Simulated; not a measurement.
Level of theory: DFT PBE, scalar-relativistic, plane waves, PAW. All cells share a 420 eV cutoff and Γ-centred k meshes spaced about 0.3 Å⁻¹ or finer (0.25 for metals, 2π included). No spin polarisation.

Temperature and zero-point effects are left out.

Compare these two cells of Ga₂Te₂Pd, each relaxed at this level.

A.

```cif
data_structure
_symmetry_space_group_name_H-M 'P6_3/mmc'
_symmetry_Int_Tables_number 194
_cell_length_a 4.4243
_cell_length_b 4.4243
_cell_length_c 15.7302
_cell_angle_alpha 90.000
_cell_angle_beta 90.000
_cell_angle_gamma 120.000
_cell_volume 266.65
loop_
_atom_site_label
_atom_site_type_symbol
_atom_site_symmetry_multiplicity
_atom_site_Wyckoff_symbol
_atom_site_fract_x
_atom_site_fract_y
_atom_site_fract_z
_atom_site_occupancy
Ga1 Ga 4 e 0.00000 0.00000 0.32997 1
Te1 Te 4 f 0.33333 0.66667 0.09553 1
Pd1 Pd 2 a 0.00000 0.00000 0.50000 1
```

B.

```cif
data_structure
_symmetry_space_group_name_H-M 'Immm'
_symmetry_Int_Tables_number 71
_cell_length_a 3.9204
_cell_length_b 7.7911
_cell_length_c 7.9843
_cell_angle_alpha 90.000
_cell_angle_beta 90.000
_cell_angle_gamma 90.000
_cell_volume 243.88
loop_
_atom_site_label
_atom_site_type_symbol
_atom_site_symmetry_multiplicity
_atom_site_Wyckoff_symbol
_atom_site_fract_x
_atom_site_fract_y
_atom_site_fract_z
_atom_site_occupancy
Ga1 Ga 4 j 0.50000 0.00000 0.70402 1
Te1 Te 4 h 0.00000 0.25701 0.50000 1
Pd1 Pd 2 a 0.00000 0.00000 0.00000 1
```

Question: Which would you expect to be lower, and how large is the difference?

Answer: A is lower, by 18 meV/atom. A has space group P6_3/mmc (No. 194), 26.7 Å³/atom and no gap on its mesh; B has space group Immm (No. 71), 24.4 Å³/atom and no gap. Counting Te atoms around Ga and Pd (those within 1.25 times the shortest such distance or 1.15 times the sum of covalent radii), A has Ga 3, Pd 6 and B has Ga 6, Pd 4. The lower one is the more open, so pressure narrows the difference. Both come from trial cells of a structure search, whose lowest cell (Cmmm, 24.0 Å³/atom) lies 49 meV/atom below the lower of the two.

The k mesh leaves some 4 meV/atom of noise in the energy of each metallic cell. These runs have no spin–orbit coupling, which can matter for Te. The zero gap of P6_3/mmc may come from the functional, which often closes small gaps, or the cell may be a true semimetal. Trial moments fell under 0.15 μB along the way in P6_3/mmc and Immm; another start might hold them. Cells relaxed within their symmetry can be saddle points. Some candidate types were left out of the draw beforehand, so a known form may be missing.

Wall time of the runs with 5 to 10 atoms in the input, where recorded: PBE single point (2 runs), 28 to 32 s each; PBE cell relaxation (3 runs), 80 s to 3.9 min each. They ran on one thread of Intel Xeon Platinum 8488C (Sapphire Rapids). Launch command: `dft run input.yaml --threads 1 --pin off --max-ram 2560MiB --backend cpu --events-out ev --progress --plain --runs-dir out`. The times give a sense of scale, and aren't a controlled comparison. The hosts were shared with other jobs. The program was a development build.
